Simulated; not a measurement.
Energy, volume and coordination in Ta4H3

Level of theory: DFT PBE, scalar-relativistic, plane waves, PAW. All cells share a 420 eV cutoff and Γ-centred k meshes spaced about 0.3 Å⁻¹ or finer (0.25 for metals, 2π included). No spin polarisation.

These are static total energies at zero pressure. Rows are sorted by volume; energies count from the lowest form computed. Coordination counts H atoms around Ta (those within 1.25 times the shortest such distance or 1.15 times the sum of covalent radii; a plus sign parts nearer from farther groups; a slash parts the counts of unlike sites).

| row | form | source | atoms | coordination | V (Å³/atom) | gap on mesh (eV) | ΔE (meV/atom) |
| --- | --- | --- | --- | --- | --- | --- | --- |
| 1 | I4/mmm | invented | 7 | Ta 2+2/1+4 | 11.3 | 0 | 113 |
| 2 | I-43d | invented | 14 | Ta 3 | 11.5 | 0 | 19 |
| 3 | P222 | invented | 7 | Ta 3 | 11.5 | 0 | 0 |
| 4 | P-42m | invented | 7 | Ta 3 | 11.5 | 0 | 6 |
| 5 | P-4m2 | invented | 7 | Ta 3/4 | 11.6 | 0 | ? |
| 6 | P-42m | invented | 7 | Ta 3 | 11.8 | 0 | 109 |

The cell of row 5:

```
Ta H
1.0
     3.34205    0.00000    0.00000
     0.00000    3.34205    0.00000
     0.00000    0.00000    7.26155
Ta H
4 3
Direct
  0.50000 0.50000 0.50000
  0.00000 0.00000 0.25337
  0.00000 0.00000 0.74663
  0.50000 0.50000 0.00000
  0.00000 0.50000 0.62501
  0.50000 0.00000 0.37499
  0.00000 0.00000 0.00000
```

Question: Estimate the missing energy, and say where the row ranks.

Answer: 94 meV/atom, which puts it above row 2 and below row 6. Counting H atoms around Ta, row 5 has Ta 3/4 and the lowest form (row 3) has Ta 3.

An observed structure of this formula, if there is one, may be missing.

The k mesh leaves some 4 meV/atom of noise in the energy of each metallic cell. Spin–orbit coupling, which can matter for Ta, is left out. With hydrogen, zero-point motion can shift such differences by 10 meV/atom or more. A magnetic state wasn't ruled out in cells without spin, among them P222, P-42m at 11.5 Å³/atom, P-4m2, P-42m at 11.8 Å³/atom, I4/mmm. Cells relaxed within their symmetry can be saddle points. Some structure types and database cells were kept out of the candidates from the start, so a known form may be missing.

Wall time of the runs, where recorded: PBE cell relaxation (12 runs, 7 to 14 atoms), 13 to 95 s each on one thread; PBE phonon run, 13 min on 3 threads. They ran on Intel Xeon Platinum 8488C (Sapphire Rapids). Launch command of the longest: `dft run input.yaml --threads 3 --pin off --max-ram 7680MiB --backend cpu --events-out ev --progress --plain --runs-dir out`. The times give a sense of scale, and aren't a controlled comparison. The hosts were shared, and the program was a development build.
